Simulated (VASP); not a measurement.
# YN in VASP: one cell, several levels of theory, part 2 of 2

VASP 6.6.1, plane waves, PAW.

### 3 r2SCAN at this geometry

Input file INCAR:

```
ENCUT = 520.000000
SIGMA = 0.020000
EDIFF = 1.00e-07
ALGO = Normal
METAGGA = R2SCAN
PREC = Accurate
IBRION = -1
ISIF = 2
ISMEAR = -1
NBANDS = 15
NELM = 120
NSW = 0
LASPH = .TRUE.
LCHARG = .TRUE.
LELF = .TRUE.
LWAVE = .FALSE.
LREAL = .FALSE.
```

Input file KPOINTS:

```
KPOINTS created by Atomic Simulation Environment
0
Gamma
10 10 10
0 0 0
```

Input file KPOINTS_OPT:

```
special points
7
Reciprocal
0.0000000000 0.0000000000 0.0000000000 1
0.5000000000 0.0000000000 0.5000000000 1
0.6250000000 0.2500000000 0.6250000000 1
0.3750000000 0.3750000000 0.7500000000 1
0.5000000000 0.5000000000 0.5000000000 1
0.5000000000 0.2500000000 0.7500000000 1
0.0000000000 0.5000000000 0.5000000000 1
```

Input file POSCAR:

```
Y  N
 1.0000000000000000
     0.0000000000000000    2.4235676611999999    2.4235676611999999
     2.4235676611999999    0.0000000000000000    2.4235676611999999
     2.4235676611999999    2.4235676611999999    0.0000000000000000
 Y   N
   1   1
Cartesian
  0.0000000000000000  0.0000000000000000  0.0000000000000000
  2.4235676611999999  2.4235676611999999  2.4235676611999999
```

Launch:

```console
mpirun -np 1 vasp_std
```

Printed to the terminal (iteration lines stand in OSZICAR):

```text
POSCAR found type information on POSCAR Y N
 POSCAR found :  2 types and       2 ions
 -----------------------------------------------------------------------------
|                                                                             |
|                                                                             |
|     You enforced a specific xc type in the INCAR file but a different       |
|     I HOPE YOU KNOW WHAT YOU ARE DOING!                                     |
|                                                                             |
 -----------------------------------------------------------------------------

 LDA part: xc-table for (None), standard interpolation
 POSCAR, INCAR and KPOINTS ok, starting setup
 FFT: planning ... GRIDC
 FFT: planning ... GRID_SOFT
 FFT: planning ... GRID
 WAVECAR not read
 entering main loop
 Start KPOINTS_OPT (optional k-point list driver)
k-point batch [1-7\7]
```

OSZICAR:

```text
N       E                     dE             d eps       ncg     rms          rms(c)
DAV:   1     0.322976766930E+02    0.32298E+02   -0.85821E+03  1410   0.111E+03
DAV:   2    -0.386743516136E+02   -0.70972E+02   -0.65614E+02  1980   0.236E+02
DAV:   3    -0.416248638792E+02   -0.29505E+01   -0.29308E+01  1746   0.409E+01
DAV:   4    -0.416738628669E+02   -0.48999E-01   -0.48988E-01  1655   0.509E+00
DAV:   5    -0.416744939903E+02   -0.63112E-03   -0.63111E-03  1718   0.486E-01    0.341E+01
DAV:   6    -0.332294764263E+02    0.84450E+01   -0.60336E+00  1704   0.228E+01    0.330E+01
DAV:   7    -0.334056955360E+02   -0.17622E+00   -0.42180E-01  1662   0.576E+00    0.216E+01
DAV:   8    -0.334305053673E+02   -0.24810E-01   -0.11991E-01  2091   0.315E+00    0.255E+00
DAV:   9    -0.334267771700E+02    0.37282E-02   -0.16518E-02  1655   0.101E+00    0.674E-01
DAV:  10    -0.334266877102E+02    0.89460E-04   -0.13566E-03  1613   0.425E-01    0.236E-01
DAV:  11    -0.334267163413E+02   -0.28631E-04   -0.20595E-04  1622   0.146E-01    0.694E-02
DAV:  12    -0.334267074419E+02    0.88995E-05   -0.30407E-05  1789   0.587E-02    0.486E-02
DAV:  13    -0.334267091485E+02   -0.17066E-05   -0.58333E-06  1543   0.247E-02    0.777E-03
DAV:  14    -0.334267090665E+02    0.81994E-07   -0.36733E-07  1789   0.560E-03
   1 F= -.33426709E+02 E0= -.33426709E+02  d E =-.442519E-08
       N       E                     dE             ncg
DAV:   1     0.208759841725E+03   -0.49436E+04      210
DAV:   2    -0.223776158964E+03   -0.43254E+03      280
DAV:   3    -0.238414449453E+03   -0.14638E+02      260
DAV:   4    -0.238730848828E+03   -0.31640E+00      260
DAV:   5    -0.238736095412E+03   -0.52466E-02      231
DAV:   6    -0.238736140986E+03   -0.45574E-04      288
DAV:   7    -0.238736141475E+03   -0.48865E-06      224
DAV:   8    -0.238736141481E+03   -0.59833E-08      231
```

OUTCAR, selected sections:

```text
k-points           NKPTS =     47   k-points in BZ     NKDIM =     47   number of bands    NBANDS=     15

   NELECT =      16.0000    total number of electrons

   dimension x,y,z NGX =    28 NGY =   28 NGZ =   28
   dimension x,y,z NGXF=    56 NGYF=   56 NGZF=   56

  energy-cutoff  :      520.00
  volume of cell :       28.47
      direct lattice vectors                 reciprocal lattice vectors
     0.000000000  2.423567661  2.423567661    -0.206307424  0.206307424  0.206307424
     2.423567661  0.000000000  2.423567661     0.206307424 -0.206307424  0.206307424
     2.423567661  2.423567661  0.000000000     0.206307424  0.206307424 -0.206307424

 k-points in reciprocal lattice and weights: KPOINTS created by Atomic Simulation Env
   0.00000000  0.00000000  0.00000000       0.001
   0.10000000  0.00000000  0.00000000       0.008
   0.20000000  0.00000000  0.00000000       0.008
   0.30000000  0.00000000  0.00000000       0.008
   0.40000000  0.00000000  0.00000000       0.008
   0.50000000  0.00000000  0.00000000       0.004
   0.10000000  0.10000000  0.00000000       0.006
   0.20000000  0.10000000  0.00000000       0.024
[... 39 more k-points ...]

 E-fermi :   4.4485

 k-point     1 :       0.0000    0.0000    0.0000
  band No.  band energies     occupation
      1     -37.8797      2.00000
      2     -16.8406      2.00000
      3     -16.8406      2.00000
      4     -16.8406      2.00000
      5      -9.5464      2.00000
      6       4.1768      2.00000
      7       4.1768      2.00000
      8       4.1768      2.00000
      9       7.7974      0.00000
     10       7.7974      0.00000
     11       7.7974      0.00000
     12       9.3083      0.00000
     13       9.8851      0.00000
     14       9.8851      0.00000
     15      15.8976      0.00000

 k-point     2 :       0.1000    0.0000    0.0000
  band No.  band energies     occupation
      1     -37.8666      2.00000
      2     -16.9837      2.00000
      3     -16.8488      2.00000
      4     -16.8488      2.00000
      5      -9.3565      2.00000
      6       3.5710      2.00000
      7       3.8254      2.00000
      8       3.8254      2.00000
      9       7.8870      0.00000
     10       8.0548      0.00000
     11       8.0548      0.00000
     12       9.8714      0.00000
     13      10.4209      0.00000
     14      10.4209      0.00000
     15      16.5702      0.00000

 k-point     3 :       0.2000    0.0000    0.0000
  band No.  band energies     occupation
      1     -37.8323      2.00000
      2     -17.3322      2.00000
      3     -16.8702      2.00000
      4     -16.8702      2.00000
      5      -8.8778      2.00000
      6       2.3580      2.00000
      7       3.1044      2.00000
      8       3.1045      2.00000
      9       8.1454      0.00000
     10       8.7428      0.00000
     11       8.7428      0.00000
     12      11.0994      0.00000
     13      11.7134      0.00000
     14      11.7134      0.00000
     15      18.1630      0.00000

 k-point     4 :       0.3000    0.0000    0.0000
  band No.  band energies     occupation
      1     -37.7894      2.00000
      2     -17.7220      2.00000
      3     -16.8964      2.00000
      4     -16.8964      2.00000
      5      -8.3068      2.00000
      6       1.1825      2.00000
      7       2.4245      2.00000
      8       2.4245      2.00000
      9       8.7440      0.00000
     10       9.7298      0.00000
     11       9.7298      0.00000
     12      12.1829      0.00000
     13      13.2600      0.00000
     14      13.2600      0.00000
     15      19.2085      0.00000

 k-point     5 :       0.4000    0.0000    0.0000
  band No.  band energies     occupation
      1     -37.7543      2.00000
      2     -18.0122      2.00000
      3     -16.9173      2.00000
      4     -16.9173      2.00000
      5      -7.8474      2.00000
      6       0.3501      2.00000
      7       1.9702      2.00000
      8       1.9702      2.00000
      9       9.7236      0.00000
     10      10.7496      0.00000
     11      10.7496      0.00000
     12      12.2898      0.00000
     13      14.6471      0.00000
     14      14.6471      0.00000
     15      19.2292      0.00000

 k-point     6 :       0.5000    0.0000    0.0000
  band No.  band energies     occupation
      1     -37.7409      2.00000
      2     -18.1181      2.00000
      3     -16.9252      2.00000
      4     -16.9252      2.00000
      5      -7.6695      2.00000
      6       0.0470      2.00000
      7       1.8124      2.00000
      8       1.8124      2.00000
      9      10.5745      0.00000
     10      11.2342      0.00000
     11      11.2342      0.00000
     12      11.6971      0.00000
     13      15.3194      0.00000
     14      15.3194      0.00000
     15      18.8580      0.00000

 k-point     7 :       0.1000    0.1000    0.0000
  band No.  band energies     occupation
      1     -37.8623      2.00000
      2     -16.9805      2.00000
      3     -16.8751      2.00000
      4     -16.8751      2.00000
      5      -9.3099      2.00000
      6       3.0885      2.00000
      7       3.9866      2.00000
      8       3.9866      2.00000
      9       7.3367      0.00000
     10       8.4346      0.00000
     11       8.4346      0.00000
     12       9.6463      0.00000
     13      10.0259      0.00000
     14      11.3147      0.00000
     15      16.7805      0.00000

 k-point     8 :       0.2000    0.1000    0.0000
  band No.  band energies     occupation
      1     -37.8351      2.00000
      2     -17.2344      2.00000
      3     -16.9110      2.00000
      4     -16.8895      2.00000
      5      -8.9739      2.00000
      6       2.2321      2.00000
      7       3.4485      2.00000
      8       3.5808      2.00000
      9       7.2437      0.00000
     10       9.0532      0.00000
     11       9.1544      0.00000
     12      10.3562      0.00000
     13      10.6850      0.00000
     14      12.6856      0.00000
     15      18.0700      0.00000

[... the tables of k-points 9 to 47 left out ...]

  Total        0.9700420      0.9700420      0.9700420     -0.0000000     -0.0000000     -0.0000000
  in kB       54.5890664     54.5890664     54.5890664     -0.0000000     -0.0000000     -0.0000000
  external PRESSURE =      54.5890664 kB  Pullay stress =       0.0000000 kB

 POSITION                                       TOTAL-FORCE (eV/Angst)
 -----------------------------------------------------------------------------------
      0.00000      0.00000      0.00000        -0.000000     -0.000000     -0.000000
      2.42357      2.42357      2.42357         0.000000      0.000000      0.000000
 -----------------------------------------------------------------------------------
    total drift:                                0.000000      0.000000      0.000000

  FREE ENERGIE OF THE ION-ELECTRON SYSTEM (eV)
  ---------------------------------------------------
  free  energy   TOTEN  =       -33.4267090665 eV

  energy  without entropy=      -33.4267090620  energy(sigma->0) =      -33.42670906
```

Hardware: 1 MPI rank of Intel Xeon Platinum 8488C, shared host.

The levels at the points of KPOINTS_OPT are read from vasprun.xml.

Near the gap, in eV above the top of the last filled band v; c is the band after it:

```tsv
point	v−1	v	c	c+1
Γ	0.00	0.00	3.62	3.62
X	-0.38	-0.38	0.54	7.51
U	-1.57	-1.36	2.90	6.96
K	-1.57	-1.36	2.90	6.96
L	-2.36	-2.36	6.40	7.06
W	-1.52	-1.52	4.54	4.54
```

Gap with r2SCAN: 0.54 eV, valence top at Γ, conduction bottom at X. Least direct gap: 0.92 eV. Pressure: 5.46 GPa; the forces vanish within 0.01 eV/Å.

The maps below are laid out on this run's own conventional cell (a, b, c = 4.847, 4.847, 4.847 Å).

Density in a lattice plane of the grid's cell (edges 4.85 and 4.85 Å, at 0.000 of the third edge), which holds Y and N.

Values in e/Å³, 12 rows by 12 columns:
```
3.73 2.68 0.90 0.29 0.59 1.79 2.83 1.79 0.59 0.29 0.90 2.68
1.35 0.90 0.30 0.15 0.28 0.59 0.83 0.59 0.28 0.15 0.30 0.90
0.39 0.29 0.15 0.11 0.15 0.29 0.39 0.29 0.15 0.11 0.15 0.29
0.83 0.59 0.28 0.15 0.30 0.90 1.35 0.90 0.30 0.15 0.28 0.59
2.83 1.79 0.59 0.29 0.90 2.68 3.73 2.68 0.90 0.29 0.59 1.79
3.56 2.83 0.83 0.39 1.35 3.73 4.96 3.73 1.35 0.39 0.83 2.83
2.83 1.79 0.59 0.29 0.90 2.68 3.73 2.68 0.90 0.29 0.59 1.79
0.83 0.59 0.28 0.15 0.30 0.90 1.35 0.90 0.30 0.15 0.28 0.59
0.39 0.29 0.15 0.11 0.15 0.29 0.39 0.29 0.15 0.11 0.15 0.29
1.35 0.90 0.30 0.15 0.28 0.59 0.83 0.59 0.28 0.15 0.30 0.90
3.73 2.68 0.90 0.29 0.59 1.79 2.83 1.79 0.59 0.29 0.90 2.68
4.96 3.73 1.35 0.39 0.83 2.83 3.56 2.83 0.83 0.39 1.35 3.73
```
Columns run along the first of these edges and rows up along the second, over one cell in 12 and 12 even steps from the bottom left corner. Atoms in the plane (fractional): Y at (0.00, 0.00), Y at (0.50, 0.50), N at (0.00, 0.50), N at (0.50, 0.00).

ELF in the same plane.

Ten even steps from ' ' (0.06) to '@' (0.82):
```
##%%%%%%**--..++%%@@@@**==**@@@@%%++..--**%%%%%%
%%%%%%##++....==%%@@@@@@%%@@@@@@%%==....++##%%%%
%%####++::    ==##%%@@@@@@@@@@%%##==    ::++####
==--::..      ::==++**********++==::      ..::--
........          ..............          ......
******++==::      ..::--==--::..      ::==++****
@@@@@@%%##==    ::++####%%####++::    ==##%%@@@@
%%@@@@@@%%==....++##%%%%%%%%%%##++....==%%@@@@@@
==**@@@@%%++..--**%%%%%%##%%%%%%**--..++%%@@@@**
  --%%@@@@++..--**%%%%######%%%%**--..++@@@@%%--
==**@@@@%%++..--**%%%%%%##%%%%%%**--..++%%@@@@**
%%@@@@@@%%==....++##%%%%%%%%%%##++....==%%@@@@@@
@@@@@@%%##==    ::++####%%####++::    ==##%%@@@@
******++==::      ..::--==--::..      ::==++****
........          ..............          ......
==--::..      ::==++**********++==::      ..::--
%%####++::    ==##%%@@@@@@@@@@%%##==    ::++####
%%%%%%##++....==%%@@@@@@%%@@@@@@%%==....++##%%%%
##%%%%%%**--..++%%@@@@**==**@@@@%%++..--**%%%%%%
####%%%%**--..++@@@@%%--  --%%@@@@++..--**%%%%##
```
Columns run along the first of these edges and rows up along the second, over one cell in 24 and 20 even steps from the bottom left corner. Atoms in the plane (fractional): Y at (0.00, 0.00), Y at (0.50, 0.50), N at (0.00, 0.50), N at (0.50, 0.00).

Both are smooth fields of the valence electrons: close to the nuclei they are not physical.

Outside the cores ELF peaks at 0.83 in the shell around N, 0.6 Å from N.

### 4 What came out

The summary covers parts 1 to 2.

```
 level  gap (eV)  pressure (GPa)  unnamed: gap (eV)  unnamed: pressure (GPa)
   PBE      0.14            6.04              0.15                    6.23
r2SCAN      0.54            5.46              0.53                    5.40
```

What this shows: The gap runs from 0.14 eV (PBE) to 0.54 eV (r2SCAN). The pressure is highest with PBE (6.0 GPa) and lowest with r2SCAN (5.5 GPa), which orders the cells that they would relax to. The two programs agree on the gap within 0.02 eV, far less than the spread between functionals. Each program uses its own PAW datasets and cutoff.

Wall time of the runs with 2 atoms in the input: PBE single point, 38 s; r2SCAN single point, 1.7 min. They ran on one MPI rank of Intel Xeon Platinum 8488C. This isn't a like-for-like benchmark. The machines were shared with other jobs.
